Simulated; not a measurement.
Computed with an electronic-structure code, DFT PBE, scalar-relativistic, plane waves, PAW. Cutoff 420 eV, Γ-centred meshes of about 0.25 Å⁻¹ or finer for metals and 0.3 Å⁻¹ for insulators (2π included), Gaussian smearing. These runs have no spin polarisation.

A search over trial structures of TiGa3Se2 gave this relaxed cell.

```yaml
crystal:
  lattice:
    - [3.54225, 0.00000, 0.00000]
    - [-1.77112, 3.06767, 0.00000]
    - [0.00000, 0.00000, 11.40707]
  atoms:
    - { symbol: Ti, position: [0.00000, 0.00000, 0.50000] }
    - { symbol: Ga, position: [0.33333, 0.66667, 0.16336] }
    - { symbol: Ga, position: [0.66667, 0.33333, 0.83664] }
    - { symbol: Ga, position: [0.00000, 0.00000, 0.00000] }
    - { symbol: Se, position: [0.33333, 0.66667, 0.63943] }
    - { symbol: Se, position: [0.66667, 0.33333, 0.36057] }
```

Wave vectors count in units of this cell's reciprocal vectors.

Question: Does it survive phonon and random-displacement tests?

Answer: No. The phonons on a 2×2×1 q mesh of the computed 6-atom cell go imaginary, to 37i cm⁻¹ at q = (0.00, -0.50, 0.00). (Phonon run: 12×12×4 k mesh, Gaussian smearing of 0.10 eV.) With atoms moved at random and symmetry off, it falls by 57 meV/atom into P2_1/m (No. 11). Conventional cell: a = 6.195 Å, b = 3.652 Å, c = 11.676 Å, β = 103.6°. Around Ti lie 6 Se at 2.57–2.60 Å and 6 Ti at 3.54–3.65 Å; Ga on its first site is surrounded by 3 Ga at 2.66–2.67 Å, 1 Se at 2.70 Å and 2 Ga at 2.86 Å; around Ga on its second site lie 4 Ga at 2.66–2.69 Å and 1 Se at 2.67 Å; Se on its first site is surrounded by 3 Ti at 2.58 Å and 1 Ga at 2.70 Å; 2 more sites not described.

```cif
data_structure
_symmetry_space_group_name_H-M 'P2_1/m'
_symmetry_Int_Tables_number 11
_cell_length_a 6.1948
_cell_length_b 3.6516
_cell_length_c 11.6762
_cell_angle_alpha 90.000
_cell_angle_beta 103.564
_cell_angle_gamma 90.000
_cell_volume 256.76
loop_
_atom_site_label
_atom_site_type_symbol
_atom_site_symmetry_multiplicity
_atom_site_Wyckoff_symbol
_atom_site_fract_x
_atom_site_fract_y
_atom_site_fract_z
_atom_site_occupancy
Ti1 Ti 2 e 0.75629 0.75000 0.50330 1
Ga1 Ga 2 e 0.80947 0.75000 0.13267 1
Ga2 Ga 2 e 0.49848 0.25000 0.13707 1
Ga3 Ga 2 e 0.18088 0.75000 0.05422 1
Se1 Se 2 e 0.97879 0.25000 0.63704 1
Se2 Se 2 e 0.47020 0.75000 0.63130 1
```

An odd number of electrons in the primitive cell allows no gap without spin; a larger cell or a magnetic state could open one. Phonons of metals hang on the k mesh and the smearing.

Wall times, where recorded: PBE cell relaxation (2 runs, 6 to 12 atoms), 2.2 to 3.2 min each on 1 to 4 threads; PBE phonon run, 11 min on 3 threads. They ran on Arm Neoverse V2. Launch command of the longest: `dft run input.yaml --threads 3 --pin off --max-ram 7680MiB --backend cpu --events-out ev --progress --plain --runs-dir out`. The times give a sense of scale, and aren't a controlled comparison. The hosts were shared with other jobs. The program was a development build.
